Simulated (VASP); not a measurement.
TiMoSe3:

```
Ti Mo Se
1.0
     4.54667    0.00000    0.00000
     0.00000    4.69334    0.00000
     0.00000    0.00000    4.94091
Ti Mo Se
1 1 3
Direct
  0.50000 0.50000 0.50000
  0.00000 0.00000 0.00000
  0.00000 0.50000 0.50000
  0.50000 0.50000 0.00000
  0.50000 0.00000 0.50000
```

The cell was built by a generator and needn't be a form met in nature.

- Program: VASP 6.6.1
- Task: relaxation of cell and atoms
- Functional: PBE
- Potentials or basis: VASP PAW PBE potentials, release 64 (Ti_sv, Mo_sv, Se)
- Cutoff: 520 eV
- k mesh: 3 × 3 × 3
- Occupations: gaussian, width 0.15 eV
- Spin: no spin polarisation

At the start: pressure 6.2 GPa; volume 21.09 Å³/atom.

Question: How do energy, volume and symmetry change on relaxing?

Answer: Over 4 steps the energy falls by 54.9 meV/atom and the volume is 22.43 Å³/atom (+6.4 %); space group Pm-3m (No. 221, to 0.05 Å).

Step by step:
```
step  energy change (eV)  largest force (eV/Å)  pressure (GPa)  volume (Å³)
   1              0.0000                0.0000            6.22       105.43
   2             -0.2025                0.0000           -3.41       118.25
   3             -0.2503                0.0000           -1.08       113.89
   4             -0.2745                0.0000           -0.04       112.17
```

Final structure:
```cif
data_structure
_symmetry_space_group_name_H-M 'P 1'
_symmetry_Int_Tables_number 1
_cell_length_a 4.8106
_cell_length_b 4.8142
_cell_length_c 4.8434
_cell_angle_alpha 90.000
_cell_angle_beta 90.000
_cell_angle_gamma 90.000
_cell_volume 112.17
loop_
_atom_site_label
_atom_site_type_symbol
_atom_site_fract_x
_atom_site_fract_y
_atom_site_fract_z
_atom_site_occupancy
Ti1 Ti 0.50000 0.50000 0.50000 1
Mo1 Mo 0.00000 0.00000 0.00000 1
Se1 Se 0.00000 0.50000 0.50000 1
Se2 Se 0.50000 0.50000 0.00000 1
Se3 Se 0.50000 0.00000 0.50000 1
```

Caveat: the k mesh is coarse (spacing up to 0.46 Å⁻¹), so the values aren't converged.

Run time: the PBE cell relaxation behind this (5 atoms in its input) needed 70 s (wall time) on one MPI rank of Intel Xeon Platinum 8375C (Ice Lake). The command was `mpirun -np 1 vasp_std > vasp.out`. The host was shared, so the time is rough.
